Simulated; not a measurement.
**Two states of LaFe₂O₆**

```
La Fe O
1.0
     2.80143    1.61182    4.53830
    -2.84671    1.59992    4.57048
    -0.03295   -3.24972    4.56792
La Fe O
1 2 6
Direct
  0.23269 0.22163 0.29551
  0.04234 0.98089 0.00002
  0.50502 0.50063 0.47761
  0.24513 0.22389 0.74010
  0.74151 0.28064 0.21747
  0.14794 0.70147 0.34459
  0.62259 0.82404 0.27723
  0.23745 0.67876 0.81250
  0.80698 0.23486 0.67282
```

Single point with PBE, with U_eff = 3.33 eV on Fe d, U_eff = 4.73 eV on O p (all-electron-ortho-atomic projectors). Cutoff 420 eV, PAW datasets, 4×4×4 (shifted by 0.5, 0, 0 steps) k mesh, fermi-dirac filling (width 0.0156 eV).

State A: Fe2 up, Fe3 down, O5 up, O8 down, O9 up (collinear spin). State B: Fe2 up, Fe3 down, O5 up, O6 down, O8 down (collinear spin).

Task: Compare the two self-consistent states.

Result: State A is lower by 20.6 meV an atom at zero smearing.

```json
{"state": "A", "free energy (meV/atom)": "0.0", "largest moment in a small sphere (μB)": "3.73", "net moment (μB/cell)": "1.00", "gap on mesh (eV)": "0.93", "pressure (GPa)": "5.9", "largest force (eV/Å)": "2.79"}
{"state": "B", "free energy (meV/atom)": "20.6", "largest moment in a small sphere (μB)": "3.73", "net moment (μB/cell)": "1.00", "gap on mesh (eV)": "0.76", "pressure (GPa)": "4.3", "largest force (eV/Å)": "3.43"}
```

Origin: a cell with a point defect, so it need not be a known compound. Caveats: an odd or shifted mesh can miss the band edges, so this level's true gap may be smaller; atoms or cell far from equilibrium; gaps of Fe, Co and Ni magnets come out low on these datasets.

Run times: of two timed runs behind this (inputs of 9 atoms), the shorter took 42 s of wall time and the longer 92 s, on 2 threads (processor not recorded). The program was a development build.
